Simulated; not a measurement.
# zigzag graphene nanoribbon (N = 10, H edges): bands by functional and under strain, part 2 of 4

What gap, if any, does the zigzag graphene nanoribbon (N = 10, H edges) have, and how does it change with the functional and under strain?

DFT PBE, plane waves, PAW; relaxation of a wire's period (the session's first sound run).

So far. Step 2 (The relaxed wire): The cell's length comes to 2.465 Å with an absolute moment of 0.96 μB a cell.

## Step 3: The perfect wire

This step: DFT PBE, plane waves, PAW; bands of a perfect wire.

At the relaxed period the bands are computed along the axis; those that cross an energy going forward count the channels that a perfect wire would open there.

Contents of input.yaml:

```yaml
crystal:
  lattice:
    - [29.02, 0.0, 0.0]
    - [0.0, 7.0, 0.0]
    - [0.0, 0.0, 2.464698373]
  atoms:
    - { symbol: H, position: [0.11918473, 0.5, 0.0] }
    - { symbol: C, position: [0.15681845, 0.5, 0.0], spin: 0.16 }
    - { symbol: C, position: [0.254362653, 0.5, 0.0] }
    - { symbol: C, position: [0.303629487, 0.5, 0.0] }
    - { symbol: C, position: [0.401776838, 0.5, 0.0] }
    - { symbol: C, position: [0.450922041, 0.5, 0.0] }
    - { symbol: C, position: [0.549077927, 0.5, 0.0] }
    - { symbol: C, position: [0.598223134, 0.5, 0.0] }
    - { symbol: C, position: [0.696370503, 0.5, 0.0] }
    - { symbol: C, position: [0.745637347, 0.5, 0.0] }
    - { symbol: C, position: [0.843181592, 0.5, 0.0], spin: -0.16 }
    - { symbol: H, position: [0.880815334, 0.5, 0.0] }
    - { symbol: C, position: [0.18030693, 0.5, 0.5], spin: -0.07 }
    - { symbol: C, position: [0.229995005, 0.5, 0.5], spin: 0.09 }
    - { symbol: C, position: [0.328101819, 0.5, 0.5] }
    - { symbol: C, position: [0.377276436, 0.5, 0.5] }
    - { symbol: C, position: [0.475431062, 0.5, 0.5] }
    - { symbol: C, position: [0.524568904, 0.5, 0.5] }
    - { symbol: C, position: [0.622723541, 0.5, 0.5] }
    - { symbol: C, position: [0.671898163, 0.5, 0.5] }
    - { symbol: C, position: [0.770005007, 0.5, 0.5], spin: -0.09 }
    - { symbol: C, position: [0.819693097, 0.5, 0.5], spin: 0.07 }
magnetization:
  spin_polarized: true
kpoints:
  mp_grid: { grid: [1, 1, 33] }
  band_path: { path: ["Γ", Z], npoints: 50 }
scf:
  occupations: { method: fermi_dirac, width: 0.05 }
hamiltonian:
  xc: pbe
output:
  dos: { e_range: [-5, 4] }
  write_potential: true
  write_density: true
  volumetric_format: npy
  elf: true
```

The run is started by

```bash
$ dft run input.yaml --threads 4 --pin off --max-ram 16384MiB --backend cpu --events-out ev --progress --plain --runs-dir out
```

Numbers of over 12 decimals in the logs are rounded to 6 here.

What it wrote:

```text
[...]
Crystal: 22 atoms, lattice volume = 500.679 Å³
Basis set: ecut = 420 eV, 9743 PW (Γ)
Bands: 64, of which v1, the nominal top of the filled ones, is band 41 counted from 1 (40 counted from 0)
Symmetry: 4 space group operations
[...]
k-points: 17 of 33
[...]
Starting moments: Σ|m| = 0.64 μB on 6 of 22 sites
[...]
SCF iter   1: F=—  HF=-5062.478721 eV  |F-HF|=—  |Δ(HF+E_count)|=         —  Δρ=4.02e-2 (↑4.02e-2 ↓4.02e-2)  dr2=3.08e1  dr2_m=1.21e-2  M=-0.000 μB ∫|m|=0.434 μB  β_m=0.30  ethr=3.10e-3  ⟨swp⟩=8.8  Hψ=12074  notcnv=0  defer=237
[...]
spin=Collinear: LDOS preconditioning applied to the charge; magnetization (m = ρ↑ − ρ↓) channel mixes plain (no charge-response kernel on spin).
SCF iter   2: F=—  HF=-5054.426770 eV  |F-HF|=—  |Δ(HF+E_count)|=    8.05e0  Δρ=2.51e-2 (↑2.51e-2 ↓2.51e-2)  dr2=1.17e1  dr2_m=1.08e-2  M=-0.000 μB ∫|m|=0.499 μB  β_m=0.30  ethr=3.10e-3  ⟨swp⟩=3.1  Hψ=4352  notcnv=0  defer=524
spin-set hold released at iteration 2 (site moments show no strong build): the magnetisation degrees of freedom join the quasi-Newton model from the next iteration; the mixer history was kept
SCF iter   3: F=—  HF=-5049.993563 eV  |F-HF|=—  |Δ(HF+E_count)|=    4.43e0  Δρ=5.74e-3 (↑5.74e-3 ↓5.74e-3)  dr2=3.89e-1  dr2_m=8.23e-3  M=-0.000 μB ∫|m|=0.545 μB  β_m=0.30  ethr=3.10e-3  ⟨swp⟩=3.5  Hψ=3614  notcnv=0  defer=524
[...]
SCF iter  17: F=-5050.126608 eV  HF=-5050.126608 eV  |F-HF|=1.05e-10  |Δ(HF+E_count)|=  4.41e-10  Δρ=2.11e-7 (↑2.11e-7 ↓2.04e-7)  dr2=2.19e-10  dr2_m=1.49e-10  M=-0.000 μB ∫|m|=0.958 μB  ethr=2.16e-12  ⟨swp⟩=4.2  Hψ=6080  notcnv=0
SCF 1 converged in 17 iterations: F = -5050.126608 eV  dr2 = 2.19e-10
[...]
WARN: The output density's exchange-correlation potential varies sharply where the density is thin. Do not read a vacuum level from v_tot or v_xc, or from such a field of the output density. On a cell that repeats whose density bears no net charge and no dipole along the vacuum's axis use v_es (v_loc + v_h of the components); under efield.dipole_correction with no amplitude use v_es + v_field, which holds any externa [...]
NSCF: frozen V_eff on 51 k-points
SCF converged after 17 iterations
Magnetization: -0.0000 μB (41.0000 up, 41.0000 down)
Absolute magnetization: 0.9578 μB (∫|ρ↑−ρ↓|, with the PAW one-centre terms)
[...]
Per-site moments (μB) at R_I (Å): [(-0.00215737, 0.450504), (0.055843, 0.450504), (-0.011725, 0.586090), (0.012464, 0.586715), (-0.00454104, 0.586883), (0.00454269, 0.586935), (-0.0045427, 0.586935), (0.00454104, 0.586883), (-0.012464, 0.586715), (0.011725, 0.586090), (-0.055843, 0.450504), (0.00215738, 0.450504), (-0.023198, 0.580924), (0.031167, 0.586090), (-0.00658756, 0.586715), (0.00664137, 0.586883), (-0.00398838, 0.586935), (0.00398838, 0.586935), (-0.00664137, 0.586883), (0.00658755, 0.586715), (-0.031167, 0.586090), (0.023198, 0.580924)]
Free energy (F): -5050.126608 eV
[...]
Internal energy: -5050.123825 eV  (E = F + TS)
E sigma→0 (E₀):  -5050.125217 eV
Entropy (-TS):   -0.002783 eV (-0.127 meV/atom)
Fermi energy:    -0.077340 eV
[...]
--- Band table (eV; the first three rows and the last of 34) ---
  k-point 0 ↑: bands = [... 37 lower, -3.2479, -3.1923, -3.1867, -2.6448, 1.9475, 2.6693, 2.7215, 2.9049, ... 19 higher]
  k-point 1 ↑: bands = [... 37 lower, -3.2555, -3.2289, -3.2145, -2.6252, 1.9433, 2.6654, 2.7419, 2.9267, ... 19 higher]
  k-point 2 ↑: bands = [... 37 lower, -3.4309, -3.3016, -3.1720, -2.5665, 1.9288, 2.6517, 2.8029, 2.9920, ... 19 higher]
  k-point 16 ↓: bands = [... 37 lower, -2.3885, -2.3400, -2.3137, -0.5668, 0.1754, 1.7272, 1.7408, 1.9407, ... 19 higher]
```

It took 3.8 min on 4 threads of Arm Neoverse N1, shared host; peak memory 2.1 GiB.

Numbers from this step:

```
energy at zero smearing : -5050.1252 eV
absolute moment         : 0.9578 μB
band gap                : 0.367 eV
```

Spin density in the ca plane at fractional y = 0.500, with atoms of H and C within 0.2 Å of it.

Ten even steps from '0' (-7.05 × 1e-2 e/Å³) to '9' (5.70 × 1e-2 e/Å³), each cell a mean:
```
5555555555555
5555555555555
6555555555555
0245555555542
5555666666555
5555543345555
5555555555555
4555555555555
5555555555555
5555555555555
5555555555555
5555555555555
5555555555555
5555555555555
5555555555555
5555555555555
6655555555556
4555555555555
5555567765555
6655444444556
9865555555568
5555555555555
5555555555555
5555555555555
```
Columns run along c (2.5 Å), rows up along a (29.0 Å). Atoms in or near the plane, at fractional coordinates: H at (0.00, 0.12), C at (0.00, 0.16), C at (0.00, 0.25), C at (0.00, 0.30), C at (0.00, 0.40), C at (0.00, 0.45), C at (0.00, 0.55), C at (0.00, 0.60), C at (0.00, 0.70), C at (0.00, 0.75), C at (0.00, 0.84), H at (0.00, 0.88), C at (0.50, 0.18), C at (0.50, 0.23) and more.

Valence density in the ca plane at fractional y = 0.500, with atoms of H and C within 0.2 Å of it. It is the smooth field of the valence electrons, not physical close to the nuclei.

Ten even steps from '0' (0.0 e/Å³) to '9' (2.0 e/Å³), each cell a mean:
```
0000000000000
0000000000000
4311000000113
9976433334679
2335689986533
5567888888765
9974321123479
7777777777777
1123589985321
8887665566788
9975432234579
3345789987543
4556789987655
9975321123579
7787776677787
1123589985321
8887765567788
9975322223579
3446789987644
4456789987654
9864322223468
2210000000012
0000000000000
0000000000000
```
Columns run along c (2.5 Å), rows up along a (29.0 Å). Atoms in or near the plane, at fractional coordinates: H at (0.00, 0.12), C at (0.00, 0.16), C at (0.00, 0.25), C at (0.00, 0.30), C at (0.00, 0.40), C at (0.00, 0.45), C at (0.00, 0.55), C at (0.00, 0.60), C at (0.00, 0.70), C at (0.00, 0.75), C at (0.00, 0.84), H at (0.00, 0.88), C at (0.50, 0.18), C at (0.50, 0.23) and more.

Electrostatic potential energy in the ca plane at fractional y = 0.500, with atoms of H and C within 0.2 Å of it. With pseudopotentials it is smooth inside the atoms' cores, unlike the true potential.

Ten even steps from '_' (-59 eV) to '@' (3 eV), each cell a mean:
```
@@@@@@@@@@@@@@@@@@@@@@@@@@
@@@@@@@@@@@@@@@@@@@@@@@@@@
++**%%@@@@@@@@@@@@@@@@%%**
__..--**############**--..
####%%##++::____::++##%%##
====****==::____::==****==
..::==##%%%%@@@@%%%%##==::
..::==**++--....--++**==::
@@@@%%%%++--....--++%%%%@@
____--****++====++****--__
__..--**%%%%%%%%%%%%**--..
########++::____::++######
++++**##==..____..==##**++
....==##%%%%%%%%%%%%##==..
....--**++--::::--++**--..
@@@@%%%%**--....--**%%%%@@
__..--****==----==****--..
__..==**%%%%%%%%%%%%**==..
****####++::____::++####**
****####++::____::++####**
__..==##%%%%%%%%%%%%##==..
**##%%@@@@@@@@@@@@@@@@%%##
@@@@@@@@@@@@@@@@@@@@@@@@@@
@@@@@@@@@@@@@@@@@@@@@@@@@@
```
Columns run along c (2.5 Å; values clipped at the 3rd and 97th percentile), rows up along a (29.0 Å). Atoms in or near the plane, at fractional coordinates: H at (0.00, 0.12), C at (0.00, 0.16), C at (0.00, 0.25), C at (0.00, 0.30), C at (0.00, 0.40), C at (0.00, 0.45), C at (0.00, 0.55), C at (0.00, 0.60), C at (0.00, 0.70), C at (0.00, 0.75), C at (0.00, 0.84), H at (0.00, 0.88), C at (0.50, 0.18), C at (0.50, 0.23) and more.

The gap is 0.367 eV, with an absolute moment of 0.96 μB a cell.

## Step 4: Levels at the same atoms, k-mesh 1×1×25

This step: DFT LDA, plane waves, PAW; bands of a perfect wire at the PBE geometry.

The atoms stay at the PBE geometry and the functional changes. At fixed atoms LDA and the gradient-corrected functionals usually give like bands; this run checks that. Against the first PBE run of this kind, the mesh along the wire has 25 points against 33.

input.yaml: that of step 3 with these lines changed.

```diff
@@ -31,3 +31,3 @@
 kpoints:
-  mp_grid: { grid: [1, 1, 33] }
+  mp_grid: { grid: [1, 1, 25] }
   band_path: { path: ["Γ", Z], npoints: 50 }
@@ -36,8 +36,2 @@
 hamiltonian:
-  xc: pbe
-output:
-  dos: { e_range: [-5, 4] }
-  write_potential: true
-  write_density: true
-  volumetric_format: npy
-  elf: true
+  xc: lda
```

What it wrote:

```text
[...]
Crystal: 22 atoms, lattice volume = 500.679 Å³
Basis set: ecut = 420 eV, 9743 PW (Γ)
Bands: 64, of which v1, the nominal top of the filled ones, is band 41 counted from 1 (40 counted from 0)
Symmetry: 4 space group operations
[...]
k-points: 13 of 25
[...]
Starting moments: Σ|m| = 0.64 μB on 6 of 22 sites
[...]
SCF iter   1: F=—  HF=-4902.713146 eV  |F-HF|=—  |Δ(HF+E_count)|=         —  Δρ=4.08e-2 (↑4.08e-2 ↓4.08e-2)  dr2=3.15e1  dr2_m=1.10e-2  M=0.000 μB ∫|m|=0.399 μB  β_m=0.30  ethr=3.10e-3  ⟨swp⟩=10.0  Hψ=9599  notcnv=0  defer=146
[...]
SCF iter  18: F=-4889.472419 eV  HF=-4889.472419 eV  |F-HF|=1.64e-11  |Δ(HF+E_count)|=  9.09e-12  Δρ=4.42e-8 (↑4.42e-8 ↓4.25e-8)  dr2=3.78e-11  dr2_m=2.29e-12  M=-0.000 μB ∫|m|=0.701 μB  ethr=1.00e-12  ⟨swp⟩=1.0  Hψ=3984  notcnv=0
SCF 1 converged in 18 iterations: F = -4889.472419 eV  dr2 = 3.78e-11
[...]
SCF converged after 18 iterations
Magnetization: -0.0000 μB (41.0000 up, 41.0000 down)
Absolute magnetization: 0.7006 μB (∫|ρ↑−ρ↓|, with the PAW one-centre terms)
[...]
Per-site moments (μB) at R_I (Å): [(-0.00119562, 0.450504), (0.047218, 0.450504), (-0.00622922, 0.586090), (0.00781874, 0.586715), (-0.00217232, 0.586883), (0.00231455, 0.586935), (-0.00231456, 0.586935), (0.00217232, 0.586883), (-0.00781876, 0.586715), (0.00622923, 0.586090), (-0.047218, 0.450504), (0.00119562, 0.450504), (-0.013411, 0.580924), (0.022865, 0.586090), (-0.00324759, 0.586715), (0.00367201, 0.586883), (-0.00193667, 0.586935), (0.00193668, 0.586935), (-0.00367202, 0.586883), (0.0032476, 0.586715), (-0.022865, 0.586090), (0.013411, 0.580924)]
Free energy (F): -4889.472419 eV
[...]
Internal energy: -4889.462685 eV  (E = F + TS)
E sigma→0 (E₀):  -4889.467552 eV
Entropy (-TS):   -0.009734 eV (-0.442 meV/atom)
Fermi energy:    -0.371184 eV
[...]
--- Band table (eV; the first three rows and the last of 26) ---
  k-point 0 ↑: bands = [... 37 lower, -3.5176, -3.4528, -3.4361, -2.9169, 1.6246, 2.3540, 2.6966, 2.8131, ... 19 higher]
  k-point 1 ↑: bands = [... 37 lower, -3.5593, -3.4856, -3.4846, -2.8828, 1.6182, 2.3479, 2.7327, 2.8498, ... 19 higher]
  k-point 2 ↑: bands = [... 37 lower, -3.8223, -3.6401, -3.3854, -2.7808, 1.5944, 2.3249, 2.8403, 2.9602, ... 19 higher]
  k-point 12 ↓: bands = [... 37 lower, -2.6062, -2.5731, -2.5458, -0.6756, -0.2309, 1.3952, 1.4261, 1.6043, ... 19 higher]
```

Elapsed: 3.2 min, on 4 threads; peak memory 2 GiB; 13 min of CPU time.

This step gave:

| Item | Value |
| --- | --- |
| energy at zero smearing | -4889.4676 eV |
| absolute moment | 0.7006 μB |
| band gap | 0.22 eV |

The gap is 0.22 eV, against 0.367 eV under PBE at the relaxed period, with an absolute moment of 0.70 μB a cell.

## Step 5: Another level of theory, k-mesh 1×1×25

This step: DFT PBEsol, plane waves, PAW; bands of a perfect wire at the PBE geometry.

The atoms stay at the PBE geometry and the functional changes. At fixed atoms LDA and the gradient-corrected functionals usually give like bands; this run checks that. Against the first PBE run of this kind, the mesh along the wire has 25 points against 33.

input.yaml: that of step 4 with these lines changed.

```diff
@@ -36,2 +36,2 @@
 hamiltonian:
-  xc: lda
+  xc: pbesol
```

What it wrote:

```text
[...]
Crystal: 22 atoms, lattice volume = 500.679 Å³
Basis set: ecut = 420 eV, 9743 PW (Γ)
Bands: 64, of which v1, the nominal top of the filled ones, is band 41 counted from 1 (40 counted from 0)
Symmetry: 4 space group operations
[...]
k-points: 13 of 25
[...]
Starting moments: Σ|m| = 0.64 μB on 6 of 22 sites
[...]
k-point 0 ↑: bands = [... 37 lower, -3.3150, -3.2131, -3.2037, -2.7097, 1.8644, 2.5951, 2.7754, 2.9934, ... 19 higher]
  k-point 1 ↑: bands = [... 37 lower, -3.3221, -3.2818, -3.2533, -2.6755, 1.8575, 2.5885, 2.8107, 3.0315, ... 19 higher]
  k-point 2 ↑: bands = [... 37 lower, -3.5931, -3.4087, -3.1825, -2.5732, 1.8323, 2.5640, 2.9164, 3.1457, ... 19 higher]
  k-point 12 ↓: bands = [... 37 lower, -2.3963, -2.3710, -2.3430, -0.5767, 0.0669, 1.6316, 1.6642, 1.8331, ... 19 higher]
[key lines of the parts left out:]
SCF converged after 16 iterations
Magnetization: -0.0000 μB (41.0000 up, 41.0000 down)
Free energy (F): -4964.406666 eV
Fermi energy:    -0.144414 eV
```

Wall time 3.1 min (4 threads); peak memory 2 GiB.

The gap is 0.324 eV, against 0.367 eV under PBE at the relaxed period, with an absolute moment of 0.88 μB a cell.

## Step 6: Another level of theory, cutoff 500 eV, k-mesh 1×1×25

This step: DFT r2SCAN, plane waves, PAW; bands of a perfect wire at the PBE geometry.

The atoms stay at the PBE geometry and the functional changes. r2SCAN also reads the kinetic-energy density; it often gives larger moments and wider gaps than PBE, at a higher cost. Against the first PBE run of this kind, the cutoff is 500 eV against 420 and the mesh along the wire has 25 points against 33.

input.yaml: that of step 5 with these lines changed.

```diff
@@ -36,2 +36,2 @@
 hamiltonian:
-  xc: pbesol
+  xc: r2scan
```

What it wrote:

```text
[...]
Crystal: 22 atoms, lattice volume = 500.679 Å³
Basis set: ecut = 500 eV, 12805 PW (Γ), exchange–correlation on 864×216×72 points (64 copies of the dense FFT grid, shifted against one another)
Bands: 64, of which v1, the nominal top of the filled ones, is band 41 counted from 1 (40 counted from 0)
Symmetry: 4 space group operations
[...]
k-points: 13 of 25
[...]
k-point 0 ↑: bands = [... 37 lower, -3.4653, -3.4233, -3.4184, -2.8169, 2.0903, 2.8755, 3.2163, 3.3602, ... 19 higher]
  k-point 1 ↑: bands = [... 37 lower, -3.5395, -3.4700, -3.4303, -2.7807, 2.0817, 2.8674, 3.2534, 3.3984, ... 19 higher]
  k-point 2 ↑: bands = [... 37 lower, -3.8281, -3.6319, -3.3256, -2.6724, 2.0519, 2.8384, 3.3640, 3.5129, ... 19 higher]
  k-point 12 ↓: bands = [... 37 lower, -2.4815, -2.4652, -2.4435, -0.9679, 0.5490, 1.8386, 1.8748, 2.0450, ... 19 higher]
[key lines of the parts left out:]
SCF converged after 23 iterations
Magnetization: 0.0000 μB (41.0000 up, 41.0000 down)
Free energy (F): -5064.426760 eV
Fermi energy:    -0.052706 eV
```

Run time: 7.6 min. Hardware: 4 threads; peak memory 3.2 GiB.

The gap is 0.736 eV, against 0.367 eV under PBE at the relaxed period, with an absolute moment of 1.81 μB a cell.

## Step 7: Another level of theory, level HSE06, cutoff 420 eV

This step: DFT HSE06, plane waves, PAW; levels of a perfect wire at the PBE geometry.

The atoms stay at the PBE geometry and the functional changes. HSE06 mixes in a quarter of short-range exact exchange, which removes part of the self-interaction that closes gaps; it is dear, so the mesh is thinner and no path is run. Against the first PBE run of this kind, the mesh along the wire has 13 points against 33.

input.yaml: that of step 6 with these lines changed.

```diff
@@ -31,4 +31,3 @@
 kpoints:
-  mp_grid: { grid: [1, 1, 25] }
-  band_path: { path: ["Γ", Z], npoints: 50 }
+  mp_grid: { grid: [1, 1, 13] }
 scf:
@@ -36,2 +35,2 @@
 hamiltonian:
-  xc: r2scan
+  xc: hse06
```

What it wrote:

```text
exact exchange: scf.exx.singularity resolves to wigner_seitz, which cuts the screened interaction at the faces of the exchange supercell's Wigner-Seitz cell, so that each pair interacts once, at the shortest of its separations (the periodic images that this leaves out come, for a point-like exchange hole, to about 0.041 eV on a filled level). The cut falls within the interaction's reach, and what an exchange supercel [...]
[...]
--- Band table (eV; the first three rows and the last of 14) ---
  k-point 0 ↑: bands = [... 37 lower, -4.2082, -4.1945, -3.9418, -3.2390, 2.3581]
  k-point 1 ↑: bands = [... 37 lower, -4.5881, -4.3950, -3.7969, -3.0869, 2.3192]
  k-point 2 ↑: bands = [... 37 lower, -5.0032, -4.2459, -3.3669, -2.6329, 2.1427]
  k-point 6 ↓: bands = [... 37 lower, -2.6209, -2.5273, -2.5077, -1.1672, 0.6727]
  guard bands above this table: 22 of the run's 64 bands. The solve was not asked for them (output.publish_guard_bands: true or output.eigenvalues: true publishes all)
[key lines of the parts left out:]
Magnetization: 0.0000 μB (41.0000 up, 41.0000 down)
Free energy (F): -5050.184555 eV
Fermi energy:    -0.107595 eV
```

It took 8.2 min on 4 threads; peak memory 6.8 GiB.

The cell carries a net spin moment of 0.00 μB and an absolute one of 1.62 μB, so the moments cancel.

(Part 2 of 4 ends here.)

[Logs are printed without paths, hosts, clocks, repeated set-up lines and the standing remarks that a program may print on its own settings, such as how far it seeks lower states.]

[Hosts, paths, dates, database ids (printed as entryN), source tags and the programs' standing remarks are cut or masked in the printed files.]
